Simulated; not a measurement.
Computed stability in the Th–S system

Method: PBE, scalar-relativistic; spin polarisation where moments were expected; PAW, 420 eV, Gaussian smearing of 0.05 eV.

Each composition is taken in the lowest of the structure types tried and kept, relaxed to zero pressure.

**Question.** Which of these cells lie on the convex hull that they form with the elements, and how far above it do the rest lie?
- ThS, the rocksalt start (final group Fm-3m), E_f = -1.853 eV/atom
- Th2S3, the Bi2Te3-type start (final group R-3m), E_f = -1.844 eV/atom
- ThS2, the fluorite start (final group Fm-3m), E_f = -2.032 eV/atom

**Answer.** On the hull of this list: ThS, ThS2.
```csv
phase,started as,fraction of S,E_f (eV/atom),above this hull (meV/atom),V (Å³/atom),gap (eV)
ThS,rocksalt,0.500,-1.853,0,23.33,metal
Th2S3¶,Bi2Te3-type,0.600,-1.844,116,30.13,metal
ThS2,fluorite,0.667,-2.032,0,24.79,2.55
```

Worked for Th2S3 (fraction 0.600): its neighbours on the hull are ThS (0.500) and ThS2 (0.667). By the lever rule a mixture of the same composition has 40 % of its atoms in ThS and 60 % in ThS2, with energy 2/5 × (-1.853) + 3/5 × (-2.032) = -1.9604 eV/atom. Th2S3 in this structure (Bi2Te3-type start) has -1.844 eV/atom, so at 0 K this cell would gain 116 meV/atom by parting into the two, although it is stable against the elements. The deepest point listed is ThS2, at -2.03 eV/atom (-196 kJ per mole of atoms). The structure known for ThS2 (cotunnite) was run too and lies 30 meV/atom above the cell listed, so this level misorders the two or the listed one is a form of its own.

The heights belong to these structures, most of them trial ones, not to the formulas: a lower structure of the same formula would bring its entry down, perhaps onto the hull, while missing compounds would lift the others. So a place on this hull is no proof of stability, nor a place above it proof that the compound can't form. ¶ A cell of separate layers, chains or molecules: without a dispersion correction their spacing is ill-determined, and with it the volume and the energy against dense forms. The heavy elements are treated without spin–orbit coupling. Gaps are (generalised) Kohn–Sham gaps. Semilocal functionals put them too low, often by a third to a half, so a small gap or a slight overlap here can be a sizeable gap in the solid. E_f is the formation energy from the elements run alike, at 0 K, without zero-point energy or dispersion between the molecules, chains or layers of the solid elements; it is good to about 0.01 eV/atom as a calculation.

All runs used the PAW datasets of the set soft_2.

Timing: 18 timed runs behind this (PBE single point; inputs of 2 to 12 atoms) needed 0.53 to 80 s of wall time each (median 1.8 s), on 2 to 8 threads of Intel Xeon 6975P-C (Granite Rapids), where recorded. Some hosts were shared, so the times are rough. The program was a development build.
